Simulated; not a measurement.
Steps from a short run of molecular dynamics on a 2×2×1 supercell (16 atoms) of ZnSnN2 (ordering on wurtzite), relaxed with r2SCAN; forces from PBE in a PAW code, 3×3×2 mesh, Fermi-Dirac smearing of 0.190 eV, constant energy and volume (NVE), started at 2200 K. Classical nuclei, no spin polarisation; a few dozen steps show the first response, not equilibrium. The structure comes from a prototype and may be hypothetical.

Cell vectors in Å:
```
 6.7769  0.0000  0.0000
-3.3885  5.8690  0.0000
 0.0000  0.0000  5.4646
```

Q: At 8 fs the positions in Å are
```
Zn  -0.034   1.904  -0.041
Sn   1.708   0.988   2.798
N   -0.133   2.003   2.123
N    1.603   1.094   4.792
Zn  -1.678   4.874  -0.068
Sn  -0.040   3.919   2.817
N   -1.677   4.932   2.089
N    0.039   4.039   4.752
Zn   3.381   1.923  -0.067
Sn   5.089   1.029   2.855
N    3.409   1.879   1.908
N    5.142   1.029   4.725
Zn   1.727   4.934  -0.146
Sn   3.408   3.867   2.789
N    1.738   4.806   1.821
N    3.397   3.793   4.857
```
What are the forces, and how far does the free energy (smearing included) lie above that of step 0, with the atoms on their sites?

A: 85.0 meV an atom; forces in eV/Å:
```
Zn   0.026   1.108   0.291
Sn  -0.664   0.772  -0.176
N    2.185  -0.206  -1.882
N    0.906  -1.013   0.648
Zn  -0.222   0.285  -0.091
Sn   1.579   0.775  -1.387
N   -0.656  -0.357  -1.205
N   -0.331  -0.472   1.840
Zn  -0.064  -0.533  -0.457
Sn  -1.260  -2.363  -3.384
N   -0.196   0.445   1.016
N   -0.726  -0.404   3.601
Zn   0.185  -0.192  -0.196
Sn  -0.771   0.247  -0.034
N   -0.295   0.640   2.185
N    0.305   1.268  -0.769
```

Q: At 12 fs the positions in Å are
```
Zn  -0.052   1.881  -0.018
Sn   1.714   0.994   2.792
N   -0.169   2.023   2.151
N    1.569   1.138   4.785
Zn  -1.670   4.867  -0.059
Sn  -0.057   3.923   2.818
N   -1.677   4.948   2.110
N    0.053   4.095   4.741
Zn   3.378   1.905  -0.059
Sn   5.090   1.051   2.873
N    3.416   1.846   1.869
N    5.162   1.050   4.723
Zn   1.743   4.955  -0.176
Sn   3.417   3.844   2.779
N    1.755   4.774   1.754
N    3.405   3.750   4.863
```
What are the forces, and how far does the free energy (smearing included) lie above that of step 0, with the atoms on their sites?

A: 140.3 meV an atom; forces in eV/Å:
```
Zn   0.137   1.417   0.488
Sn  -0.858   0.980   0.024
N    2.836  -0.214  -2.401
N    1.295  -1.268   0.520
Zn  -0.314   0.318  -0.125
Sn   2.098   1.038  -1.503
N   -0.848  -0.511  -1.470
N   -0.444  -0.513   1.890
Zn  -0.138  -0.679  -0.778
Sn  -1.762  -3.022  -3.901
N   -0.221   0.534   1.644
N   -1.046  -0.564   4.023
Zn   0.281  -0.306  -0.253
Sn  -1.065   0.447  -0.066
N   -0.337   0.628   2.986
N    0.385   1.716  -1.078
```

Q: At 20 fs positions (Å), velocities (Å/fs) and forces (eV/Å) are
```
Zn -0.0840  1.8466  0.0325   -0.0036 -0.0034  0.0067    1.0364  1.7640  0.5911
Sn  1.7224  1.0098  2.7811    0.0007  0.0023 -0.0013   -1.2035  0.7650  0.5334
N  -0.1503  2.0523  2.1300    0.0092  0.0021 -0.0087    2.0653 -0.8166 -1.8174
N   1.5469  1.1828  4.7867    0.0011  0.0019  0.0010    1.3321 -1.2937  0.1912
Zn -1.6575  4.8544 -0.0426    0.0013 -0.0013  0.0020   -0.5616  0.4032 -0.1705
Sn -0.0832  3.9356  2.8159   -0.0025  0.0020 -0.0006    2.5348  1.4400 -0.5569
N  -1.7060  4.9613  2.1012   -0.0057  0.0001 -0.0052   -0.6572 -0.5681 -1.4187
N   0.0674  4.1886  4.7747    0.0003  0.0098  0.0071   -0.5253 -0.8094  0.5133
Zn  3.3689  1.8647 -0.0480   -0.0012 -0.0054  0.0007   -0.3172 -0.3162 -1.1190
Sn  5.0863  1.0819  2.8938   -0.0009  0.0029  0.0018   -0.8660 -3.1234 -1.7633
N   3.4245  1.7997  1.8475    0.0005 -0.0041  0.0029   -0.1454  0.6919  1.9761
N   5.1629  1.0702  4.8362   -0.0041  0.0008  0.0194   -1.6641 -0.6298  0.6768
Zn  1.7793  4.9940 -0.2377    0.0047  0.0045 -0.0077    0.4731 -0.7905  0.3733
Sn  3.4293  3.8013  2.7578    0.0012 -0.0051 -0.0026   -1.3757  0.9187 -0.0540
N   1.7785  4.7289  1.7212    0.0018 -0.0038  0.0045   -0.4446  0.7095  2.9769
N   3.4347  3.7220  4.8380    0.0047  0.0014 -0.0060    0.3188  1.6554 -0.9323
```
Where are the atoms one step (2 fs) later, and what forces do they feel?

A:
```
Zn -0.0909  1.8404  0.0461    1.2973  1.7604  0.4545
Sn  1.7236  1.0145  2.7787   -1.3001  0.5706  0.6416
N  -0.1291  2.0553  2.1102    1.5994 -0.9406 -1.3727
N   1.5509  1.1849  4.7889    1.1600 -1.2229  0.1452
Zn -1.6550  4.8518 -0.0387   -0.6432  0.4386 -0.1894
Sn -0.0877  3.9399  2.8146    2.5246  1.4477 -0.2958
N  -1.7183  4.9607  2.0889   -0.4968 -0.5143 -1.2903
N   0.0673  4.2070  4.7896   -0.4726 -0.9177  0.0992
Zn  3.3663  1.8539 -0.0469   -0.3732 -0.1100 -1.0702
Sn  5.0843  1.0871  2.8971   -0.3791 -3.0112 -1.2202
N   3.4254  1.7926  1.8560   -0.1192  0.7393  1.7715
N   5.1525  1.0710  4.8760   -1.6572 -0.5584 -0.2114
Zn  1.7889  5.0029 -0.2529    0.4983 -0.9831  0.6178
Sn  3.4314  3.7912  2.7525   -1.3947  1.0476 -0.0332
N   1.7815  4.7224  1.7344   -0.4971  0.7833  2.6959
N   3.4445  3.7271  4.8247    0.2536  1.4708 -0.7424
```
The temperature goes from 904.3 to 960.9 K.

Q: At 24 fs positions (Å), velocities (Å/fs) and forces (eV/Å) are
```
Zn -0.0971  1.8352  0.0598   -0.0029 -0.0023  0.0069    1.4946  1.7035  0.2241
Sn  1.7243  1.0194  2.7764    0.0003  0.0025 -0.0011   -1.3980  0.3297  0.7385
N  -0.1034  2.0558  2.0866    0.0136 -0.0005 -0.0124    1.1189 -0.9762 -0.8490
N   1.5580  1.1837  4.7915    0.0042 -0.0014  0.0014    0.9325 -1.1362  0.1111
Zn -1.6530  4.8495 -0.0348    0.0009 -0.0011  0.0019   -0.7281  0.4778 -0.2177
Sn -0.0914  3.9447  2.8133   -0.0016  0.0025 -0.0007    2.4734  1.3952 -0.0874
N  -1.7320  4.9587  2.0731   -0.0071 -0.0013 -0.0087   -0.3068 -0.4374 -1.1200
N   0.0659  4.2230  4.8047   -0.0010  0.0073  0.0074   -0.3800 -1.0244 -0.2724
Zn  3.3636  1.8430 -0.0465   -0.0015 -0.0054  0.0001   -0.4397  0.1184 -0.9686
Sn  5.0821  1.0913  2.9001   -0.0011  0.0019  0.0014    0.1152 -2.9048 -0.7944
N   3.4259  1.7875  1.8694    0.0002 -0.0020  0.0077   -0.0948  0.7822  1.4675
N   5.1375  1.0702  4.9151   -0.0085 -0.0007  0.0190   -1.5165 -0.4476 -0.9191
Zn  1.7988  5.0112 -0.2677    0.0050  0.0040 -0.0073    0.5065 -1.1917  0.8457
Sn  3.4331  3.7815  2.7472    0.0007 -0.0048 -0.0026   -1.3905  1.1830 -0.0111
N   1.7831  4.7180  1.7550    0.0004 -0.0016  0.0119   -0.5585  0.8726  2.3601
N   3.4551  3.7363  4.8094    0.0054  0.0054 -0.0080    0.1717  1.2558 -0.5071
```
Where are the atoms one step (2 fs) later, and what forces do they feel?

A:
```
Zn -0.1024  1.8311  0.0737    1.6017  1.5937 -0.1017
Sn  1.7246  1.0244  2.7743   -1.4912  0.0520  0.8260
N  -0.0746  2.0535  2.0606    0.6559 -0.9128 -0.2676
N   1.5678  1.1793  4.7944    0.6657 -1.0409  0.0827
Zn -1.6513  4.8475 -0.0312   -0.8097  0.5185 -0.2600
Sn -0.0943  3.9500  2.8119    2.3872  1.2867  0.0609
N  -1.7465  4.9555  2.0542   -0.0997 -0.3437 -0.9096
N   0.0634  4.2362  4.8190   -0.2520 -1.1226 -0.5855
Zn  3.3605  1.8322 -0.0466   -0.5210  0.3576 -0.8270
Sn  5.0800  1.0946  2.9027    0.5834 -2.8205 -0.4759
N   3.4262  1.7845  1.8868   -0.0730  0.8126  1.0920
N   5.1184  1.0681  4.9518   -1.2326 -0.3082 -1.4394
Zn  1.8090  5.0187 -0.2820    0.4969 -1.4022  1.0375
Sn  3.4342  3.7721  2.7419   -1.3642  1.3283  0.0095
N   1.7832  4.7160  1.7821   -0.6236  0.9709  1.9972
N   3.4661  3.7489  4.7927    0.0762  1.0305 -0.2392
```
The temperature goes from 1016.3 to 1056.2 K.

Q: At 56 fs the positions in Å are
```
Zn  -0.099   1.840   0.162
Sn   1.679   1.050   2.790
N    0.073   2.041   2.127
N    1.600   0.914   4.821
Zn  -1.671   4.856  -0.032
Sn  -0.076   4.050   2.798
N   -1.801   4.911   1.909
N    0.088   4.028   4.786
Zn   3.255   1.751  -0.062
Sn   5.111   1.047   2.942
N    3.422   1.848   2.010
N    5.035   1.053   4.905
Zn   1.973   5.007  -0.411
Sn   3.409   3.726   2.672
N    1.666   5.041   2.375
N    3.518   3.990   4.718
```
What are the forces, and how far does the free energy (smearing included) lie above that of step 0, with the atoms on their sites?

A: 150.5 meV an atom; forces in eV/Å:
```
Zn   0.717   1.053  -1.315
Sn  -0.107  -1.974   1.086
N   -1.489   0.422  -0.589
N   -0.258   0.551   0.112
Zn   0.800  -0.100  -1.008
Sn   0.202  -0.252   0.134
N    0.345   0.319   0.986
N   -0.051  -0.524   1.224
Zn   0.420   0.899  -0.081
Sn   0.949   1.051  -0.964
N   -0.162  -0.617  -0.859
N   -0.009   0.351   1.120
Zn  -1.570  -0.759   1.002
Sn  -0.782   3.704   1.188
N    1.092  -2.278  -1.953
N   -0.098  -1.848  -0.084
```

Q: At 72 fs the positions in Å are
```
Zn  -0.057   1.896   0.116
Sn   1.640   1.009   2.833
N   -0.161   2.140   2.233
N    1.509   0.832   4.841
Zn  -1.664   4.864  -0.087
Sn  -0.049   4.099   2.800
N   -1.732   4.954   2.071
N    0.126   3.755   4.870
Zn   3.192   1.769  -0.073
Sn   5.161   1.016   2.945
N    3.391   1.797   1.876
N    5.128   1.084   4.905
Zn   2.004   4.941  -0.419
Sn   3.372   3.798   2.660
N    1.754   4.958   2.363
N    3.489   3.804   4.750
```
What are the forces, and how far does the free energy (smearing included) lie above that of step 0, with the atoms on their sites?

A: 149.4 meV an atom; forces in eV/Å:
```
Zn   0.517   0.902  -0.064
Sn  -0.540   0.892  -0.100
N    2.411  -0.714  -2.015
N    0.623   0.742   0.191
Zn   0.650  -1.297   0.101
Sn   0.698  -1.095   1.886
N   -0.871   0.019  -1.165
N   -0.119   1.802  -0.215
Zn   0.865   0.543  -0.753
Sn  -1.852   0.597  -0.820
N   -0.225   0.499   1.740
N   -1.456  -1.253   0.993
Zn  -1.713  -0.025   1.221
Sn   0.994  -0.372   0.836
N   -0.310  -0.269  -1.728
N    0.329  -0.973  -0.108
```

Time and hardware: the PBE dynamics run behind this (16 atoms in its input) needed 5 min of wall time on 4 threads of Arm Neoverse N1, with a peak memory of 0.89 GiB. The command was `dft run input.yaml --threads 4 --pin off --max-ram 3686MiB --backend cpu --events-out ev --progress --plain --runs-dir out`. The host was shared, so the time is rough. The program was a development build.
